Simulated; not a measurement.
**Structures of Ti$_{3}$Re: which is lowest?**

Plane-wave DFT with scalar-relativistic PAW potentials, cutoff 420 eV, Γ-centred meshes chosen by cell and gap, Gaussian smearing with energies taken to zero width. Every cell was relaxed (cell and atoms) in a run of its own, within the symmetry of its start. Functional: PBE.

Relaxed structures (starts from databases or built by putting these elements on another compound's sites):
A. Pm-3m, 4 atoms in the computed cell, a = 4.022 Å; sites (symmetry × multiplicity) Ti 4/mm.m × 3, Re m-3m × 1; start: built
B. Pm-3n, 8 atoms in the computed cell, a = 5.051 Å; sites (symmetry × multiplicity) Ti -4m.2 × 6, Re m-3. × 2; start: built

Problem. Rank them by energy. Could pressure change the order?

Solution.
| structure | group | E − E(lowest) (meV/atom) | V (Å³/atom) | gap on mesh (eV) |
| --- | --- | --- | --- | --- |
| B | Pm-3n | 0.0 | 16.11 | 0.00 |
| A | Pm-3m | 112 | 16.26 | 0.00 |

B is lowest, 112 meV/atom under A. The lowest is also the densest of these, so pressure wouldn't bring one of the others in at first order. Other structures may lie lower than all of these, and vibrations aren't counted.

Spin-orbit coupling is left out, which matters for the bands of heavy elements.

Of two timed runs behind this (PBE cell relaxation; inputs of 4 to 8 atoms), the shorter took 19 s of wall time and the longer 20 s, on one thread of Intel Xeon 6975P-C (Granite Rapids). Launch command: `dft run input.yaml --threads 1 --pin off --max-ram 2560MiB --backend cpu --events-out ev --progress --plain --runs-dir out`. The hosts were shared, and the program was a development build.
